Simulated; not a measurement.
**BiRh: from a first guess to the relaxed zincblende type**

First guess:

```yaml
crystal:
  lattice:
    - [0.00000, 3.21951, 3.21951]
    - [3.21951, 0.00000, 3.21951]
    - [3.21951, 3.21951, 0.00000]
  atoms:
    - { symbol: Rh, position: [0.00000, 0.00000, 0.00000] }
    - { symbol: Bi, position: [0.25000, 0.25000, 0.25000] }
```

Method: DFT, PBE, PAW with the program's default frozen-core files, scalar-relativistic.

Cell and atoms relax within the symmetry of the start on a 9×9×9 k mesh with 0.05 eV Fermi–Dirac smearing.

The start is built from a prototype, known or not as a phase of this compound; the cutoff is 420 eV.

No spin–orbit coupling, which matters for the heavy atoms here.

What is the pressure of the first guess?

-7.75 GPa.

What does it relax to?

a = 6.106 Å, b = 6.106 Å, c = 6.106 Å, α = 90.00°, β = 90.00°, γ = 90.00° (conventional cell), 28.46 Å³ per atom:
```
CELL_PARAMETERS angstrom
0.00000 3.05313 3.05313
3.05313 0.00000 3.05313
3.05313 3.05313 0.00000
ATOMIC_POSITIONS crystal
Rh 0.00000 0.00000 0.00000
Bi 0.25000 0.25000 0.25000
```

How much energy does the relaxation release?

139 meV/atom.

Run time: the run behind this (2 atoms in its input) took 18 s (wall time) on one thread of Intel Xeon 6975P-C (Granite Rapids). Launch command: `dft run input.yaml --threads 1 --pin off --max-ram 2048MiB --backend cpu --events-out ev --progress --plain --runs-dir out`. The host was shared, so the time is rough. The program was a development build.
